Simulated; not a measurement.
All numbers below come from an electronic-structure code, DFT PBE, scalar-relativistic, plane waves, PAW. Each cell gets a short relaxation within its symmetry: 420 eV, a coarse mesh through Γ, smearing of 0.2 eV, at most 16 steps to 0.08 eV/Å and 0.8 GPa. No spin polarisation. Energies are free energies per atom, good to about 0.1 eV/atom between metallic cells, end volumes are rough, and groups of ends are read at 0.1 Å.

Two unrelaxed guesses for Zr6GeRu:

A.

```xyz
8
Lattice="4.5363 0.0000 0.0000 0.0000 4.5363 0.0000 0.0000 0.0000 7.3021" Properties=species:S:1:pos:R:3 pbc="T T T"
Zr    0.0000    0.0000    1.1813
Zr    0.0000    0.0000    6.1208
Zr    0.0000    2.2681    0.0000
Zr    2.2681    0.0000    0.0000
Zr    0.0000    2.2681    3.6511
Zr    2.2681    0.0000    3.6511
Ge    0.0000    0.0000    3.6511
Ru    2.2681    2.2681    0.0000
```

B.

```xyz
8
Lattice="4.0428 0.0000 0.0000 0.0000 4.0428 0.0000 0.0000 0.0000 8.1384" Properties=species:S:1:pos:R:3 pbc="T T T"
Zr    2.0214    2.0214    0.0000
Zr    2.0214    2.0214    4.0692
Zr    2.0214    0.0000    2.1031
Zr    2.0214    0.0000    6.0353
Zr    0.0000    2.0214    2.1031
Zr    0.0000    2.0214    6.0353
Ge    0.0000    0.0000    4.0692
Ru    0.0000    0.0000    0.0000
```

**Question.** Does the order of the two change on relaxation?

**Answer.** As given, B is lower by 1.83 eV/atom. Relaxed, B is lower by 0.90 eV/atom, so the order holds. A goes from P4/mmm at 18.8 Å³/atom to P4/mmm at 26.7 Å³/atom and gains 1.26 eV/atom. B goes from P4/mmm at 16.6 Å³/atom to P4/mmm at 20.3 Å³/atom and gains 0.33 eV/atom. The closest pair in A goes from Zr–Ge and Zr–Ru at 2.27 Å to Zr–Ge at 2.52 Å. The closest pair in B goes from Zr–Ge and Zr–Zr at 2.82 Å to Zr–Ge, Zr–Ru and Zr–Zr at 2.96 Å. At the end: counting Ru or Zr atoms around Ge (for each partner element, those within 1.25 times its shortest distance or 1.15 times the sum of covalent radii, where it is the nearest in units of that sum or under 1.3), A has Ge 6 and B has Ge 12.

Time and hardware: of two of the runs behind this (PBE cell relaxation; inputs of 8 atoms), the shorter took 58 s of wall time and the longer 87 s, on one thread of Intel Xeon at 2.7 GHz. Launch command: `dft run input.yaml --threads 1 --pin off --max-ram 2560MiB --backend cpu --events-out ev --progress --plain --runs-dir out`. The hosts were shared, and the program was a development build.
